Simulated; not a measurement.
## A series in volume ratio on YP

All results are calculated. Plane-wave density functional theory, PAW datasets, Gaussian smearing 0.05 eV: equation of state, the given cell scaled in volume with shape and atoms relaxed at each volume.

The cell before it is scaled or strained (space group P-6m2, No. 187):
```
cell vectors (Å)
   3.9083     0.0000     0.0000
  -1.9542     3.3847     0.0000
   0.0000     0.0000     3.5612
atoms (fractions of the cell vectors)
Y   0.00000  0.00000  0.00000
P   0.66670  0.33330  0.50000
```

Settings of every row: paw set soft_2; functional PBE; spin treatment none; moment partition spheres; spin axis none; wave cutoff 420 eV; k mesh 10x10x10; symmetry use detected.

Atom hubbard u: 0 on all atoms.

Limits: the cell comes from a prototype or a list of computed structures and needn't be the stable phase.

| row | volume ratio | V (Å³/atom) | energy above given cell (meV per atom) | pressure (GPa) |
| --- | --- | --- | --- | --- |
| 1 | 0.945 | 22.259 | 19.33 | 4.996 |
| 2 | 0.96 | 22.613 | 9.98 | 3.5 |
| 3 | 0.98 | 23.084 | 2.43 | 1.669 |
| 4 | 1 | 23.555 | 0 | 0.006 |
| 5 | 1.02 | 24.026 | ? | ? |
| 6 | 1.04 | 24.497 | 8.69 | -2.866 |
| 7 | 1.07 | 25.204 | 25.43 | -4.678 |
| 8 | 1.1 | 25.91 | 49.6 | -6.241 |

Question: what energy above given cell and pressure should row 5 give?

Worked fit of energy above given cell. Take u = (V_r/V)^(2/3) − 1 with V_r = 23.555 Å³ an atom, which is twice the finite (Eulerian) strain; such expansions in the strain, on which the Birch-Murnaghan equation of state is built, carry the rest volume and the bulk modulus. The shown rows have u = 0.03845, 0.02758, 0.01356, 0, -0.0258, -0.04411, -0.06155. Least squares give energy above given cell = 0.01 + 1.46 × u + 13064.4 × u² − 799 × u³ meV per atom; a parabola predicts inner rows, each left out in turn, worse (root mean square 0.028 against 0.013 meV per atom). The rows lie off it by -0.01, 0.01, 0.00, -0.01, 0.01, 0.00, 0.00. Its lowest point lies at u = -0.0001, or V = 23.56 Å³ an atom, and the curvature there gives the bulk modulus with shape and atoms relaxed, B = (4/9)(1 + u)² E″(u)/V = 79 GPa. The withheld row has u = -0.01311, so the fit gives 0.01 + 1.46 × (-0.01311) + 13064.4 × (-0.01311)² − 799 × (-0.01311)³ = 2.24 meV per atom.

The calculation gave 2.23 meV per atom. The fit lies 0.01 meV per atom (0.02 % of the column's range) above it, one unit of the last digit.

Worked fit of pressure. Take u = (V_r/V)^(2/3) − 1 with V_r = 23.555 Å³ an atom, which is twice the finite (Eulerian) strain; such expansions in the strain, on which the Birch-Murnaghan equation of state is built, carry the rest volume and the bulk modulus. The shown rows have u = 0.03845, 0.02758, 0.01356, 0, -0.0258, -0.04411, -0.06155. Least squares give pressure = 0.0072 + 118.614 × u + 285.53 × u² + 122.4 × u³ GPa; a parabola predicts inner rows, each left out in turn, worse (root mean square 0.0049 against 0.0024 GPa). The rows lie off it by -0.001, 0.002, 0.001, -0.001, -0.001, 0.002, -0.001. The pressure vanishes at u = -0.0001, or V = 23.56 Å³ an atom, and there the bulk modulus with shape and atoms relaxed is B = −V dP/dV = (2/3)(1 + u) dP/du = 79 GPa. The withheld row has u = -0.01311, so the fit gives 0.0072 + 118.614 × (-0.01311) + 285.53 × (-0.01311)² + 122.4 × (-0.01311)³ = -1.499 GPa.

The calculation gave -1.5 GPa. The fit lies 0.001 GPa (0.0089 % of the column's range) above it, one unit of the last digit.

Wall times with 2 atoms in the input, where recorded: PBE fixed-volume relaxation (7 runs), 9.8 to 11 s each; PBE single point, 16 s. They ran on 2 threads of Arm Neoverse V2. Launch command: `dft run input.yaml --threads 2 --pin off --max-ram 2662MiB --backend cpu --events-out ev --progress --plain --runs-dir out`. Each time covers all that its run computed. The hosts were shared with other jobs. The program was a development build.
